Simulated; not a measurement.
## In3As2N (ordering on zincblende) by several functionals

All numbers come from an electronic-structure code. Note: simulated data, non-magnetic, for a generated structure that need not be the stable one.

Structure: In3As2N as one 6-atom ordering (I-4m2) on the zincblende lattice, at its r2SCAN minimum. The symmetry is I-4m2 (No. 119, tetragonal); a = 4.070 Å, c = 17.003 Å in the conventional setting, 23.47 Å³ an atom. N has 4 In at 2.28 Å; In has 2 N at 2.28 Å and 2 As at 2.60 Å; As has 4 In at 2.59–2.60 Å; In has 4 As at 2.59 Å.

```
CELL_PARAMETERS angstrom
-2.03512 2.03512 8.50142
2.03512 -2.03512 8.50142
2.03512 2.03512 -8.50142
ATOMIC_POSITIONS crystal
N 0.00000 0.00000 0.00000
In 0.56062 0.06062 0.50000
As 0.65548 0.65548 0.00000
In 0.25000 0.75000 0.50000
As 0.34452 0.34452 0.00000
In 0.93938 0.43938 0.50000
```

Band edges at fixed r2SCAN geometry:

| level | k mesh | gap (eV) | kind | edges | least direct gap (eV) |
| --- | --- | --- | --- | --- | --- |
| PBE | 8×8×8 | none (overlap 0.03) | – | – | – |
| PBE+SOC | 8×8×8 | 0.02 | direct | Γ–M (0.25) | 0.02 |
| r2SCAN | 8×8×8 | none (overlap 0.03) | – | – | – |

All runs use a smearing of 0.02 eV.
Wave cutoffs: 420 eV, 500 eV (r2SCAN).
Points off the special ones are mesh points or PBE's searched band edges, reused at the other levels.

With r2SCAN the bands overlap by 0.03 eV (counted from 1, band 37 peaks at Γ and band 38 bottoms out at Γ–M (0.20 of the way from Γ)): no gap. The PBE+SOC gap is direct at Γ–M (0.25 of the way from Γ): 0.02 eV. (With 0.02 eV of smearing so small a gap leaves both edges partly filled, and it could close between the points sampled.)

The levels disagree on the kind of gap: direct with PBE+SOC; no gap with PBE, r2SCAN.

Only the levels marked +SOC include spin-orbit coupling.

Small gaps with spin-orbit coupling can be splittings of inverted bands, not the fundamental gap; semilocal functionals often invert bands that the real crystal keeps in order.

Timing: 5 timed runs behind this (inputs of 6 atoms) needed 17 s to 1.7 min of wall time each (median 76 s), on 4 threads of Arm Neoverse V2. For example: PBE band structure, 17 s; r2SCAN single point, 24 s; r2SCAN relaxation, 77 s; PBE relaxation, 1.7 min. Launch command: `dft run input.yaml --threads 4 --pin off --max-ram 6451MiB --backend cpu --events-out ev --progress --plain --runs-dir out`. Each time covers all that its run computed. The hosts were shared, and the program was a development build.
